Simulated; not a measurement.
Equation of state of antimony, A7 rhombohedral

Method: DFT, PBEsol, plane waves (420 eV) with PAW, scalar-relativistic. The PAW files were generated under PBE, with cores re-solved for the functional.

The cell is scaled uniformly from the relaxed one, with fractional coordinates and shape fixed. Energies are extrapolated to zero smearing, pressures are those at the given smearing. Because the bonds are stretched with the cell, B₀ of this curve lies above the true bulk modulus of such a structure. Magnetic state: spin not included.

```
V (Å³/atom)  E − E₀ (meV/atom)  P (GPa)
     26.258               99.9    10.01
     27.452               41.0     5.91
     28.645                9.5     2.63
     29.839                0.0     0.00
     31.032                8.1    -2.11
     32.226               30.3    -3.80
     33.419               63.9    -5.15
```

Task: Fit a third-order Birch-Murnaghan equation.

Result: V₀ = 29.84 Å³/atom, B₀ = 59 GPa, B₀′ = 4.5.

Cost: 7 timed runs behind this (PBEsol equation of state; inputs of 2 atoms) needed 4.9 to 7 s of wall time each (median 5.6 s), on 4 threads (processor not recorded). The program was a development build.
